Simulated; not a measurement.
Space group P4/mmm (No. 123). a = 5.775 Å, b = 5.775 Å, c = 2.918 Å, α = 90.00°, β = 90.00°, γ = 90.00°
| atom | site | symmetry | x | y | z |
| --- | --- | --- | --- | --- | --- |
| Al | 4j | m.2m | 0.7470 | 0.7470 | 0.0000 |
| Co | 2e | mmm. | 0.0000 | 0.5000 | 0.5000 |
| Co | 1d | 4/mmm | 0.5000 | 0.5000 | 0.5000 |
| Ru | 1b | 4/mmm | 0.0000 | 0.0000 | 0.5000 |

Equation of state of this Al$_{4}$Co$_{3}$Ru structure (not necessarily the ground state), with shape and atoms relaxed at each volume where symmetry leaves them free. It has no gap at any of these volumes. Method: DFT PBE, scalar-relativistic, plane waves, PAW.

Cutoff 420 eV; k points 8×8×12 on the computed 8-atom cell (Γ-centred); Gaussian smearing, width 0.10 eV; no spin polarisation.

```
V (Å³/atom)  E − E(largest V) (meV/atom)  P (GPa)
     10.704                        66.37    30.77
     11.069                         7.58    21.13
     11.434                       -30.94    12.93
     11.799                       -52.22     5.94
     12.164                       -58.78    -0.01
     12.529                       -52.80    -5.10
     12.894                       -36.14    -9.43
     13.380                         0.00   -14.22
```

Task: Fit a third-order Birch–Murnaghan equation, E = E0 + (9V0B0/16)·[(x − 1)³B0' + (x − 1)²(6 − 4x)] with x = (V0/V)^(2/3), to E(V).

Result: V0 = 12.16 Å³/atom, B0 = 183 GPa, B0' = 4.3.

Spin polarisation was left out, and a magnetic state may lie lower.

Another cell of Al4Co3Ru relaxed alike, in Im-3m, lies 13 meV/atom lower, so this cell isn't the stable form at this level.

The cell was found from a structure generator's guess, not taken from experiment.

Run times: of two of the runs behind this (PBE cell relaxation; inputs of 8 atoms), the shorter took 16 s of wall time and the longer 36 s, on one thread of AMD EPYC 9R45 (Zen 5). Launch command: `dft run input.yaml --threads 1 --pin off --max-ram 2560MiB --backend cpu --events-out ev --progress --plain --runs-dir out`. The hosts were shared, so the times are rough. The program was a development build.
